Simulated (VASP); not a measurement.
# Ga (Im-3m) in VASP: notebook

One crystal, Ga, is run at these levels: PBE; tasks: electric field gradients.

Program: VASP 6.6.1. These are calculated values, not measurements. Logs are shortened: lines on timing, memory, paths and dates and some standing lists are left out, and cuts for length are marked.

**1. The crystal as given**

Symmetry: Im-3m, No. 229, cubic system. Conventional cell: a = 3.376 Å, b = 3.376 Å, c = 3.376 Å, α = 90.00°, β = 90.00°, γ = 90.00°. Ga (site symmetry m-3m) has 8 Ga at 2.92 Å as nearest neighbours.

This isn't the form of Ga at room conditions, which is orthorhombic.

**2. Electric field gradients, PBE (z stretched by -3 % at fixed volume, crystal datasets)**

INCAR

```
SYSTEM = Ga
  PREC = Accurate
  ENCUT = 520
  EDIFF = 1E-8
  ISMEAR = -1
  SIGMA = 0.03
  LREAL = .FALSE.
  LASPH = .TRUE.
  NELM = 100
  ALGO = Normal
  ISIF = 2
  LWAVE = .FALSE.
  LCHARG = .FALSE.
  GGA = PE
  LEFG = .TRUE.
  NBANDS = 12
```

KPOINTS

```
Automatic mesh
0
G
  17 17 17
  0 0 0
```

POSCAR

```
Ga
1.0
   -1.7138814724      1.7138814724      1.6373381664
    1.7138814724     -1.7138814724      1.6373381664
    1.7138814724      1.7138814724     -1.6373381664
Ga
1
Direct
    0.0000000000      0.0000000000      0.0000000000
```

Potentials or basis: VASP PAW PBE potentials, release 64 (Ga_d).

Run with:

```
$ cat potpaw_PBE.64/Ga_d/POTCAR > POTCAR
$ mpirun -np 1 vasp_std > vasp.out
```

OUTCAR:

```text
SYSTEM = Ga
   PREC = Accurate
   ENCUT = 520
   EDIFF = 1E-8
   ISMEAR = -1
   LREAL = .FALSE.
   LASPH = .TRUE.
   NELM = 100
   ISIF = 2
   GGA = PE

 ion  position               nearest neighbor table
   1  0.000  0.000  0.000-

  LATTYP: Found a body centered tetragonal cell.
 ALAT       =     3.4277629448
 C/A-ratio  =     0.9553392068

  Lattice vectors:

 A1 = (  -1.7138814724,   1.7138814724,   1.6373381664)
 A2 = (   1.7138814724,  -1.7138814724,   1.6373381664)
 A3 = (   1.7138814724,   1.7138814724,  -1.6373381664)

Analysis of symmetry for initial positions (statically):
=====================================================================
 Subroutine PRICEL returns:
 Original cell was already a primitive cell.

 Routine SETGRP: Setting up the symmetry group for a
 body centered tetragonal supercell.

 Subroutine GETGRP returns: Found 16 space group operations
 (whereof 16 operations were pure point group operations)
 out of a pool of 16 trial point group operations.

The static configuration has the point symmetry D_4h.

Analysis of symmetry for dynamics (positions and initial velocities):
=====================================================================
 Subroutine PRICEL returns:
 Original cell was already a primitive cell.

 Routine SETGRP: Setting up the symmetry group for a
 body centered tetragonal supercell.

 Subroutine GETGRP returns: Found 16 space group operations
 (whereof 16 operations were pure point group operations)
 out of a pool of 16 trial point group operations.

The dynamic configuration has the point symmetry D_4h.

 Subroutine INISYM returns: Found 16 space group operations
 (whereof 16 operations are pure point group operations),
 and found     1 'primitive' translations

----------------------------------------------------------------------------------------

                                     Primitive cell

  volume of cell :      19.2380

  direct lattice vectors                    reciprocal lattice vectors
    -1.713881472  1.713881472  1.637338166     0.000000000  0.291735460  0.305373691
     1.713881472 -1.713881472  1.637338166     0.291735460  0.000000000  0.305373691
     1.713881472  1.713881472 -1.637338166     0.291735460  0.291735460  0.000000000

  length of vectors
     2.925005243  2.925005243  2.925005243     0.422330049  0.422330049  0.412576244

  position of ions in fractional coordinates (direct lattice)
     0.000000000  0.000000000  0.000000000

  ion indices of the primitive-cell ions
   primitive index   ion index
                 1           1

----------------------------------------------------------------------------------------

 KPOINTS: Automatic mesh

Automatic generation of k-mesh.
 Grid dimensions read from file:
 generate k-points for:   17   17   17

 Generating k-lattice:

  Cartesian coordinates                     Fractional coordinates (reciprocal lattice)
     0.000000000  0.017160909  0.017963158     0.058823529  0.000000000  0.000000000
     0.017160909  0.000000000  0.017963158     0.000000000  0.058823529  0.000000000
     0.017160909  0.017160909  0.000000000     0.000000000  0.000000000  0.058823529

  Length of vectors
     0.024842944  0.024842944  0.024269191

  Shift w.r.t. Gamma in fractional coordinates (k-lattice)
     0.000000000  0.000000000  0.000000000

 Subroutine IBZKPT returns following result:
 ===========================================

 Found    405 irreducible k-points:

 Following reciprocal coordinates:
            Coordinates               Weight
  0.000000  0.000000  0.000000      1.000000
  0.058824 -0.000000  0.000000      8.000000
  0.117647  0.000000 -0.000000      8.000000
  0.176471  0.000000  0.000000      8.000000
  0.235294  0.000000 -0.000000      8.000000
  0.294118  0.000000  0.000000      8.000000
[... 16 lines left out ...]
 -0.176471  0.058824  0.000000     16.000000
 -0.117647  0.058824  0.000000     16.000000
 [... further k-points ...]
   k-points           NKPTS =    405   k-points in BZ     NKDIM =    405   number of bands    NBANDS=     12
   number of dos      NEDOS =    301   number of ions     NIONS =      1
   total plane-waves  NPLWV =  13824
   dimension x,y,z NGX =    24 NGY =   24 NGZ =   24
   dimension x,y,z NGXF=    48 NGYF=   48 NGZF=   48
   ions per type =               1
   NGX,Y,Z   is equivalent  to a cutoff of  13.64, 13.64, 13.64 a.u.
   NGXF,Y,Z  is equivalent  to a cutoff of  27.28, 27.28, 27.28 a.u.
 SYSTEM =  Ga
   PREC   = accura    normal or accurate (medium, high low for compatibility)
   ISTART =      0    job   : 0-new  1-cont  2-samecut
   ICHARG =      2    charge: 1-file 2-atom 10-const
   ISPIN  =      1    spin polarized calculation?
   LNONCOLLINEAR =      F non collinear calculations
   LSORBIT =      F    spin-orbit coupling
   LASPH  =      T    aspherical Exc in radial PAW
   ENCUT  =  520.0 eV  38.22 Ry    6.18 a.u.   5.44  5.44  5.44*2*pi/ulx,y,z
   NELM   =    100;   NELMIN=  2; NELMDL= -5     # of ELM steps
   EDIFF  = 0.1E-07   stopping-criterion for ELM
   LREAL  =      F    real-space projection
   EDIFFG = 0.1E-06   stopping-criterion for IOM
   NSW    =      0    number of steps for IOM
   IBRION =     -1    ionic relax: 0-MD 1-quasi-New 2-CG
   NFREE  =      0    steps in history (QN), initial steepest desc. (CG)
   ISIF   =      2    stress and relaxation
   ISYM   =      2    0-nonsym 1-usesym 2-fastsym
   POTIM  = 0.5000    time-step for ionic-motion
   TEBEG  =    0.0;   TEEND  =   0.0 temperature during run
   PSTRESS=    0.0 pullay stress
   NELECT =      13.0000    total number of electrons
   NUPDOWN=      -1.0000    fix difference up-down
   EMIN   =  10.00;   EMAX   =-10.00  energy-range for DOS
   EFERMI =   0.00;   METHOD = LEGACY
   ISMEAR =    -1;   SIGMA  =   0.03  broadening in eV -4-tet -1-fermi 0-gaus
   EFERMI_NEDOS =   21; number of points for ismear=-14 and -15
   IALGO  =     38    algorithm
   IMIX   =      4    mixing-type and parameters
     AMIX     =   0.40;   BMIX     =  1.00
     AMIX_MAG =   1.60;   BMIX_MAG =  1.00
  volume/ion in A,a.u.               =      19.24       129.82
  Fermi-wavevector in a.u.,A,eV,Ry     =   1.436600  2.714781 28.079983  2.063821
  Thomas-Fermi vector in A             =   2.555771
   LORBIT       =      0    0 simple, 1 ext, 2 COOP (PROOUT), +10 PAW based schemes
   GGA     = PE    functional components
   LHFCALC =     F    Hartree Fock is set to
   AEXX    =    0.0000 exact exchange contribution
   IVDW    =     0    specifies the selected vdW correction
   LEPSILON=     F    determine dielectric tensor
   LRPA    =     F    only Hartree local field effects (RPA)
 non-spin polarized calculation
  energy-cutoff  :      520.00
  volume of cell :       19.24
 maximum number of plane-waves:       539
 NGX is ok and might be reduce to    24
   NGX = 11   NGY = 11   NGZ = 11

 number of electron      12.9999997 magnetization

 Free energy of the ion-electron system (eV)
  ---------------------------------------------------
  ext. energy  EPLUGINS =         0.00000000
  ---------------------------------------------------
  free energy    TOTEN  =        -2.87218077 eV

  energy without entropy =       -2.87064472  energy(sigma->0) =       -2.87141275

 E-fermi :   5.3795     XC(G=0): -10.9240

 val. band max:        5.3715582661   @ k =  -0.4706  -0.4706   0.3529
 cond. band min:       5.3824875583   @ k =   0.2941   0.2941   0.0000
 fundamental gap:      0.0109292922
 Fermi energy:         5.3794886406

 k-point     1 :       0.0000    0.0000    0.0000
  band No.  band energies     occupation
      1      -9.5500      2.00000
      2      -9.5237      2.00000
      3      -9.5237      2.00000
      4      -9.3698      2.00000
      5      -9.3443      2.00000
      6      -5.5132      2.00000
      7      17.5366      0.00000
      8      17.5366      0.00000
      9      17.9863      0.00000
     10      21.6096      0.00000
     11      22.7734      0.00000
     12      22.7745      0.00000

 k-point     2 :       0.0588   -0.0000    0.0000
  band No.  band energies     occupation
      1      -9.5476      2.00000
      2      -9.5221      2.00000
      3      -9.5195      2.00000
      4      -9.3697      2.00000
      5      -9.3466      2.00000
      6      -5.4190      2.00000
      7      16.9321      0.00000
      8      17.0681      0.00000
      9      17.6007      0.00000
     10      21.0734      0.00000
     11      21.1530      0.00000
     12      22.6114      0.00000

 k-point     3 :       0.1176    0.0000   -0.0000
  band No.  band energies     occupation
      1      -9.5504      2.00000
      2      -9.5186      2.00000
      3      -9.4974      2.00000
      4      -9.3698      2.00000
      5      -9.3523      2.00000
      6      -5.1352      2.00000
      7      15.0658      0.00000
      8      16.0994      0.00000
      9      17.0111      0.00000
     10      19.9011      0.00000
     11      19.9475      0.00000
     12      22.3183      0.00000
[... 286 lines left out ...]
 k-point    23 :      -0.1765    0.0588    0.0000
  band No.  band energies     occupation
      1      -9.5523      2.00000
      2      -9.5213      2.00000
      3      -9.4708      2.00000
      4      -9.3776      2.00000
      5      -9.3524      2.00000
      6      -4.8634      2.00000
      7      13.8302      0.00000
      8      14.9067      0.00000
      9      16.3886      0.00000
     10      19.4542      0.00000
     11      20.3145      0.00000
     12      22.3240      0.00000

 k-point    24 :      -0.1176    0.0588    0.0000
  band No.  band energies     occupation
      1      -9.5459      2.00000
      2      -9.5258      2.00000
      3      -9.5001      2.00000
      4      -9.3753      2.00000
      5      -9.3475      2.00000
      6      -5.2387      2.00000
      7      15.4183      0.00000
      8      16.5004      0.00000
      9      17.1020      0.00000
     10      20.4924      0.00000
     11      20.7342      0.00000
     12      22.2728      0.00000

 [... further k-points ...]

------------------------ aborting loop because EDIFF is reached ----------------------------------------

  FORCE on cell =-STRESS in cart. coord.  units (eV):
  Direction    XX          YY          ZZ          XY          YZ          ZX
  --------------------------------------------------------------------------------------
  -------------------------------------------------------------------------------------
  Total       -0.0127515     -0.0127515      0.0332667      0.0000000      0.0000000      0.0000000
  in kB       -1.0619652     -1.0619652      2.7705100      0.0000000      0.0000000      0.0000000
  external PRESSURE =       0.2155265 kB  Pullay stress =       0.0000000 kB

 VOLUME and BASIS-vectors are now :
 -----------------------------------------------------------------------------
  energy-cutoff  :      520.00
  volume of cell :       19.24
      direct lattice vectors                 reciprocal lattice vectors
    -1.713881472  1.713881472  1.637338166     0.000000000  0.291735460  0.305373691
     1.713881472 -1.713881472  1.637338166     0.291735460  0.000000000  0.305373691
     1.713881472  1.713881472 -1.637338166     0.291735460  0.291735460  0.000000000

 POSITION                                       TOTAL-FORCE (eV/Angst)
 -----------------------------------------------------------------------------------
      0.00000      0.00000      0.00000         0.000000      0.000000      0.000000
 -----------------------------------------------------------------------------------
    total drift:                                0.000000      0.000000      0.000000

  FREE ENERGIE OF THE ION-ELECTRON SYSTEM (eV)
  ---------------------------------------------------
  free  energy   TOTEN  =        -2.8721807743 eV

  energy  without entropy=       -2.8706447231  energy(sigma->0) =       -2.87141275

 Electric field gradients (V/A^2)
---------------------------------------------------------------------
 ion       V_xx      V_yy      V_zz      V_xy      V_xz      V_yz
---------------------------------------------------------------------
   1       0.380     0.380    -0.760     0.001     0.001     0.001
---------------------------------------------------------------------

 Electric field gradients after diagonalization (V/A^2)
 (convention: |V_zz| > |V_xx| > |V_yy|)
----------------------------------------------------------------------
 ion       V_xx      V_yy      V_zz     asymmetry (V_yy - V_xx)/ V_zz
----------------------------------------------------------------------
   1       0.381     0.379    -0.760       0.002
----------------------------------------------------------------------

           NMR quadrupolar parameters

 Cq : quadrupolar parameter    Cq=e*Q*V_zz/h
 eta: asymmetry parameters     (V_yy - V_xx)/ V_zz
 Q  : nuclear electric quadrupole moment in mb (millibarn)
----------------------------------------------------------------------
 ion       Cq(MHz)       eta       Q (mb)
----------------------------------------------------------------------
   1      -0.002       0.002       1.000
----------------------------------------------------------------------
```

It took 25 s on 1 thread of Intel Xeon 6975P-C (Granite Rapids), shared host; peak memory 0.21 GiB.

Results:

- Free energy: -2.8722 eV
- Pressure: 0.0 GPa
- Band gap on the k mesh: none (metal or under the smearing width)

Levels at points of the mesh, in eV from the Fermi level:
```
           k point  band 2  band 3  band 4  band 5  band 6  band 7  band 8  band 9  band 10  band 11
(0.00, 0.00, 0.00)  -14.90  -14.90  -14.75  -14.72  -10.89   12.16   12.16   12.61    16.23    17.39
```

Electric field gradients, principal values (V/Å²):
```csv
atom,Vxx,Vyy,Vzz
1 Ga,0.379,0.381,-0.760
```

**3. Electric field gradients, PBE**

INCAR

```
SYSTEM = Ga
  PREC = Accurate
  ENCUT = 520
  EDIFF = 1E-8
  ISMEAR = -1
  SIGMA = 0.03
  LREAL = .False.
  LASPH = .True.
  NELM = 100
  ALGO = Normal
  ISIF = 2
  LWAVE = .False.
  LCHARG = .False.
  GGA = PE
  LEFG = .True.
  NBANDS = 12
```

KPOINTS

```
regular mesh
0
Gamma
  8 8 8
  0 0 0
```

POSCAR

```
Ga
1.0
   -1.6879774911      1.6879774911      1.6879774911
    1.6879774911     -1.6879774911      1.6879774911
    1.6879774911      1.6879774911     -1.6879774911
Ga
1
Direct
    0.0000000000      0.0000000000      0.0000000000
```

Potentials or basis: VASP PAW PBE potentials, release 64 (Ga_d).

Run with:

```
$ cat potpaw_PBE.64/Ga_d/POTCAR > POTCAR
$ mpirun -np 1 vasp_std > vasp.out
```

OUTCAR:

```text
SYSTEM = Ga
   PREC = Accurate
   ENCUT = 520
   EDIFF = 1E-8
   ISMEAR = -1
   LREAL = .False.
   LASPH = .True.
   NELM = 100
   ISIF = 2
   GGA = PE

 ion  position               nearest neighbor table
   1  0.000  0.000  0.000-

  LATTYP: Found a body centered cubic cell.
 ALAT       =     3.3759549822

  Lattice vectors:

 A1 = (  -1.6879774911,   1.6879774911,   1.6879774911)
 A2 = (   1.6879774911,  -1.6879774911,   1.6879774911)
 A3 = (   1.6879774911,   1.6879774911,  -1.6879774911)

Analysis of symmetry for initial positions (statically):
=====================================================================
 Subroutine PRICEL returns:
 Original cell was already a primitive cell.

 Routine SETGRP: Setting up the symmetry group for a
 body centered cubic supercell.

 Subroutine GETGRP returns: Found 48 space group operations
 (whereof 48 operations were pure point group operations)
 out of a pool of 48 trial point group operations.

The static configuration has the point symmetry O_h .

Analysis of symmetry for dynamics (positions and initial velocities):
=====================================================================
 Subroutine PRICEL returns:
 Original cell was already a primitive cell.

 Routine SETGRP: Setting up the symmetry group for a
 body centered cubic supercell.

 Subroutine GETGRP returns: Found 48 space group operations
 (whereof 48 operations were pure point group operations)
 out of a pool of 48 trial point group operations.

The dynamic configuration has the point symmetry O_h .

 Subroutine INISYM returns: Found 48 space group operations
[... 163 lines left out ...]
     11      22.3573      0.00000
     12      22.3573      0.00000
[... 331 lines left out ...]
 k-point    24 :      -0.3750    0.3750    0.2500
  band No.  band energies     occupation
      1      -9.5353      2.00000
      2      -9.4747      2.00000
      3      -9.4413      2.00000
      4      -9.3856      2.00000
      5      -9.3052      2.00000
      6      -0.0345      2.00000
      7       6.6677      0.00000
      8       9.2411      0.00000
      9      10.9702      0.00000
     10      14.3561      0.00000
     11      20.5414      0.00000
     12      23.6102      0.00000

 [... further k-points ...]

------------------------ aborting loop because EDIFF is reached ----------------------------------------

  FORCE on cell =-STRESS in cart. coord.  units (eV):
  Direction    XX          YY          ZZ          XY          YZ          ZX
  --------------------------------------------------------------------------------------
  -------------------------------------------------------------------------------------
  Total        0.0208121      0.0208121      0.0208121      0.0000000      0.0000000      0.0000000
  in kB        1.7332705      1.7332705      1.7332705      0.0000000      0.0000000      0.0000000
  external PRESSURE =       1.7332705 kB  Pullay stress =       0.0000000 kB

 VOLUME and BASIS-vectors are now :
 -----------------------------------------------------------------------------
  energy-cutoff  :      520.00
  volume of cell :       19.24
      direct lattice vectors                 reciprocal lattice vectors
    -1.687977491  1.687977491  1.687977491     0.000000000  0.296212481  0.296212481
     1.687977491 -1.687977491  1.687977491     0.296212481  0.000000000  0.296212481
     1.687977491  1.687977491 -1.687977491     0.296212481  0.296212481  0.000000000

 POSITION                                       TOTAL-FORCE (eV/Angst)
 -----------------------------------------------------------------------------------
      0.00000      0.00000      0.00000         0.000000      0.000000      0.000000
 -----------------------------------------------------------------------------------
    total drift:                                0.000000      0.000000      0.000000

  FREE ENERGIE OF THE ION-ELECTRON SYSTEM (eV)
  ---------------------------------------------------
  free  energy   TOTEN  =        -2.8331198455 eV

  energy  without entropy=       -2.8287847596  energy(sigma->0) =       -2.83095230

 Electric field gradients (V/A^2)
---------------------------------------------------------------------
 ion       V_xx      V_yy      V_zz      V_xy      V_xz      V_yz
---------------------------------------------------------------------
   1      -0.000    -0.000    -0.000     0.001     0.001     0.001
---------------------------------------------------------------------

 Electric field gradients after diagonalization (V/A^2)
 (convention: |V_zz| > |V_xx| > |V_yy|)
----------------------------------------------------------------------
 ion       V_xx      V_yy      V_zz     asymmetry (V_yy - V_xx)/ V_zz
----------------------------------------------------------------------
   1      -0.001    -0.001     0.002       0.000
----------------------------------------------------------------------

           NMR quadrupolar parameters

 Cq : quadrupolar parameter    Cq=e*Q*V_zz/h
 eta: asymmetry parameters     (V_yy - V_xx)/ V_zz
 Q  : nuclear electric quadrupole moment in mb (millibarn)
----------------------------------------------------------------------
 ion       Cq(MHz)       eta       Q (mb)
----------------------------------------------------------------------
   1       0.000       0.000       1.000
----------------------------------------------------------------------
```

It took 4.3 s on 1 thread of Intel Xeon 6975P-C (Granite Rapids), shared host; peak memory 0.13 GiB.

What came out:

```
Free energy            : -2.8331 eV
Pressure               : 0.2 GPa
Band gap on the k mesh : none (metal or under the smearing width)
```

Electric field gradients, principal values (V/Å²):
| atom | Vxx | Vyy | Vzz |
| --- | --- | --- | --- |
| 1 Ga | -0.001 | -0.001 | 0.002 |
